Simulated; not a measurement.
A relaxed cell of ZrB against its rivals

Atoms and cell were relaxed at zero pressure (5.5 % in volume from the start). The relaxed cell:

```
Zr B
1.0
     3.02245    0.00000    0.00000
     0.00000    3.02245    0.00000
     0.00000    0.00000    3.02245
Zr B
1 1
Cartesian
  1.5112 1.5112 1.5112
  0.0000 0.0000 0.0000
```

Space group Pm-3m (No. 221); conventional cell a = 3.022 Å, b = 3.022 Å, c = 3.022 Å, α = 90.00°, β = 90.00°, γ = 90.00°.

All energies were calculated with an electronic-structure code (PBE; 420 eV; 11×11×11 Γ-centred mesh; gaussian occupations of width 0.071 eV). Spin: none; no U, no spin-orbit coupling.

**Question.** What is its formation energy?

**Answer.** 0.125 eV an atom at 0 K against the elements' lowest computed crystals and the free molecules of gases, with no empirical correction.

**Question.** Is it stable against splitting into other phases?

**Answer.** Among the phases that we computed and relaxed alike, the lowest mixture with other formulas is 25 % Zr + 75 % ZrB$_{2}$ (shares of atoms). The cell lies 889 meV an atom above it, so it would gain by splitting into them.

The start was: a known structure type with other elements put in, at an estimated volume. An invented cell need not be a known compound.

Caveats: differences under 20 meV an atom lie within the error of meshes and cutoff; the relaxation keeps the start's symmetry, so a distorted cell may lie lower.

The run behind this (2 atoms in its input) needed 12 s on 2 threads of Arm Neoverse N1, with a peak memory of 0.36 GiB. Launch command: `dft run input.yaml --threads 2 --pin off --max-ram 2560MiB --backend cpu --events-out ev --progress --plain --runs-dir out`. The host was shared, so the time is rough. The program was a development build.
